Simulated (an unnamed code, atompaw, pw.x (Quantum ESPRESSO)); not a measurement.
Equation-of-state test of one PAW (atompaw) potential (boron)

boron (B), PAW, made with atompaw 4.2.0.5 (PBE, scalar-relativistic). Core [He], reference 2s2 2p1. Waves: 2s (bound): rc 3.00 bohr; 2s channel at -0.1 Ry: rc 3.00 bohr; 2p (bound): rc 3.00 bohr; 2p channel at 0.1 Ry: rc 3.00 bohr; 3d channel at 0.05 Ry: rc 3.00 bohr; 3d channel at 2.8 Ry: rc 3.00 bohr. Local part: ultrasoft scheme with l = 3 at 0 Ry, radius 1.95 bohr. Core correction: smooth core density matched at 2.25 bohr. Augmentation charge: sinc compensation charge, radius 2.65 bohr; PAW radius 3.00 bohr; waves and projectors: custom polynom2 7 10 vanderbiltortho.

Crystal test: fcc B in pw.x 7.5, no spin, 18³ k-points, Fermi–Dirac smearing 0.01 Ry, cutoffs 40/400 Ry. The lattice is a test structure that the element need not adopt, and mesh and smearing are coarse.

pw.x input:

```
&control
  calculation='scf', prefix='x', pseudo_dir='./', outdir='./tmp', tstress=.true., disk_io='low'
/
&system
  ibrav=0, nat=1, ntyp=1, ecutwfc=40, ecutrho=400, nbnd=8,
  occupations='smearing', smearing='fd', degauss=0.01
/
&electrons
  conv_thr=1e-09, mixing_beta=0.4, electron_maxstep=70
/
ATOMIC_SPECIES
B 1.0 B.UPF
CELL_PARAMETERS angstrom
  0.00000000 1.43403007 1.43403007
  1.43403007 0.00000000 1.43403007
  1.43403007 1.43403007 0.00000000
ATOMIC_POSITIONS crystal
B 0.0000 0.0000 0.0000
K_POINTS automatic
18 18 18 0 0 0
```

```bash
pw.x < B.scf.in > B.scf.out
```

Question: How does the run end?

Answer: It converges; the pressure is 548.60 GPa against -0.40 GPa from all-electron LAPW. The largest radius (3.00 bohr) exceeds half the bond length (1.92 bohr), so the spheres overlap, which is one possible source of error among others. A pressure error of this size marks a broken potential; the numbers have no physical meaning. The log shows:

```
     kinetic-energy cutoff     =      40.0000  Ry
     charge density cutoff     =     400.0000  Ry
     scf convergence threshold =      1.0E-09
     Exchange-correlation= SLA PW PBX PBC
     number of k points=   195  Fermi-Dirac smearing, width (Ry)=  0.0100
     iteration #  1     ecut=    40.00 Ry     beta= 0.40
     total energy              =     -10.92567541 Ry
     estimated scf accuracy    <       0.00325161 Ry
     iteration #  2     ecut=    40.00 Ry     beta= 0.40
     total energy              =     -10.91922996 Ry
     estimated scf accuracy    <       0.00172911 Ry
     iteration #  3     ecut=    40.00 Ry     beta= 0.40
     total energy              =     -10.92108538 Ry
     estimated scf accuracy    <       0.00003266 Ry
     iteration #  4     ecut=    40.00 Ry     beta= 0.40
     total energy              =     -10.92120864 Ry
     estimated scf accuracy    <       0.00000380 Ry
     iteration #  5     ecut=    40.00 Ry     beta= 0.40
     total energy              =     -10.92120690 Ry
     estimated scf accuracy    <       0.00000232 Ry
     iteration #  6     ecut=    40.00 Ry     beta= 0.40
     total energy              =     -10.92120692 Ry
     estimated scf accuracy    <       0.00000011 Ry
     iteration #  7     ecut=    40.00 Ry     beta= 0.40
     total energy              =     -10.92120695 Ry
     estimated scf accuracy    <       0.00000002 Ry
     iteration #  8     ecut=    40.00 Ry     beta= 0.40
     the Fermi energy is    15.4953 ev
!    total energy              =     -10.92120695 Ry
     estimated scf accuracy    <          2.6E-11 Ry
     smearing contrib. (-TS)   =      -0.00123203 Ry
     The total energy is F=E-TS. E is the sum of the following terms:
     one-electron contribution =       5.02411179 Ry
     hartree contribution      =       0.06903978 Ry
     xc contribution           =      -2.22266275 Ry
     ewald contribution        =      -7.61345288 Ry
     one-center paw contrib.   =      -6.17701086 Ry
     convergence has been achieved in   8 iterations
          total   stress  (Ry/bohr**3)                   (kbar)     P=     5485.95
```

Timing: one of the runs behind this, made with atompaw, took 0.55 s (wall time) on one thread of Intel Xeon 6975P-C. Command: `atompaw < B.input > B.log`. The host was shared with other jobs, which can slow a run.
